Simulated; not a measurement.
WSTe as a Janus 2H monolayer, relaxed with r2SCAN. The sheet's in-plane cell has a = 3.362 Å, b = 3.362 Å (γ = 120.0°), and its outermost atoms lie 3.36 Å apart along the normal. Around W lie 3 S at 2.44 Å and 3 Te at 2.71 Å; around S lie 3 W at 2.44 Å; around Te lie 3 W at 2.71 Å.

```
CELL_PARAMETERS angstrom
3.36233 0.00000 0.00000
-1.68117 2.91187 0.00000
0.00000 0.00000 31.26564
ATOMIC_POSITIONS crystal
W 0.33333 0.66667 0.29233
S 0.66667 0.33333 0.33937
Te 0.66667 0.33333 0.23187
```
The sheet repeats along a and b alone.

4 runs of a PAW code on this cell differ in the functional (and in the settings that go with it). Levels are in eV from each run's valence top; v1 is the last filled band, c1 the first empty one.

Run A, mean stress -1.7 N/m (compression positive):
```
point     v5     v3     v1    c1    c2    c3
    Γ  -3.51  -1.20   0.00  3.96  3.96  4.65
    M  -4.77  -2.57  -1.06  3.36  3.38  4.47
    K  -5.15  -4.03  -0.33  2.31  3.71  4.71
```

Run B, mean stress -1.7 N/m (compression positive):
```
point     v5     v3     v1    c1    c2    c3
    Γ  -3.47  -1.19   0.00  3.27  3.27  4.06
    M  -4.71  -2.53  -1.05  2.66  2.66  3.75
    K  -5.08  -3.98  -0.34  1.64  3.01  3.98
```

Run C, mean stress -3.7 N/m (compression positive):
```
point     v5     v3     v1    c1    c2    c3
    Γ  -3.02  -1.08   0.00  2.61  2.61  3.55
    M  -4.10  -2.18  -0.87  2.01  2.05  2.97
    K  -4.52  -3.48  -0.37  1.13  2.38  3.23
```

Run D, mean stress +2.0 N/m (compression positive):
```
point     v5     v3     v1    c1    c2    c3
    Γ  -4.75  -1.49  -0.05  6.46  7.38  8.26
    M  -6.46  -3.54  -1.53  7.56  7.75  9.11
    K  -6.66  -5.40   0.00  6.00  7.97  9.37
```

Task: Match the runs to LDA, HSE06, PBE0, Hartree-Fock.

Result: A is PBE0, B is HSE06, C is LDA, D is Hartree-Fock. In order of the gap: LDA 1.13, HSE06 1.64, PBE0 2.31, Hartree-Fock 6.00 eV.

The cell comes from a prototype generator: it can be a known phase or a hypothetical one. Spin polarisation is off.

Spin-orbit coupling is left out, which matters wherever the heavy atoms make up the band edges.

The program warns that its thresholds are loose for a hybrid's stress.

The meshes of the hybrids are coarse, so their gaps aren't converged to the digits shown.
